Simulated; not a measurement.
The calculation used DFT PBE, scalar-relativistic, plane waves, PAW. All cells share a 420 eV cutoff and Γ-centred k meshes spaced at most about 0.3 Å⁻¹ (about 0.25 or finer for metals, 2π included). No spin polarisation.

Temperature and zero-point effects are left out.

**Question.** Which of these relaxed structures of SnGe3Se4 is the lowest in energy?
A.

Space group P4/mmm (No. 123). a = 4.086 Å, b = 4.086 Å, c = 11.543 Å, α = 90.00°, β = 90.00°, γ = 90.00°
| atom | site | symmetry | x | y | z |
| --- | --- | --- | --- | --- | --- |
| Sn | 1c | 4/mmm | 0.5000 | 0.5000 | 0.0000 |
| Ge | 2g | 4mm | 0.0000 | 0.0000 | 0.7438 |
| Ge | 1d | 4/mmm | 0.5000 | 0.5000 | 0.5000 |
| Se | 1b | 4/mmm | 0.0000 | 0.0000 | 0.5000 |
| Se | 2h | 4mm | 0.5000 | 0.5000 | 0.2585 |
| Se | 1a | 4/mmm | 0.0000 | 0.0000 | 0.0000 |

B.

Space group R-3m:H (No. 166). a = 4.070 Å, b = 4.070 Å, c = 40.045 Å, α = 90.00°, β = 90.00°, γ = 120.00°
```json
{"atom": "Sn", "site": "3b", "symmetry": "-3m", "x": "0.3333", "y": "0.6667", "z": "0.1667"}
{"atom": "Ge", "site": "6c", "symmetry": "3m", "x": "0.6667", "y": "0.3333", "z": "0.0802"}
{"atom": "Ge", "site": "3a", "symmetry": "-3m", "x": "0.0000", "y": "0.0000", "z": "0.0000"}
{"atom": "Se", "site": "6c", "symmetry": "3m", "x": "0.3333", "y": "0.6667", "z": "0.0402"}
{"atom": "Se", "site": "6c", "symmetry": "3m", "x": "0.6667", "y": "0.3333", "z": "0.2130"}
```

**Answer.** B. The other, A, lies 14 meV/atom higher. Counting Ge or Se atoms around Sn (for each partner element, those within 1.25 times its shortest distance or 1.15 times the sum of covalent radii, where it is the nearest in units of that sum or under 1.3): B has Sn 6; A has Sn 6. Both come from invented guesses.

For metals, differences of a few meV/atom aren't resolved. Cells relaxed within their symmetry can be saddle points. Some structure types and database cells were kept out of the candidates from the start, so a known form may be missing.
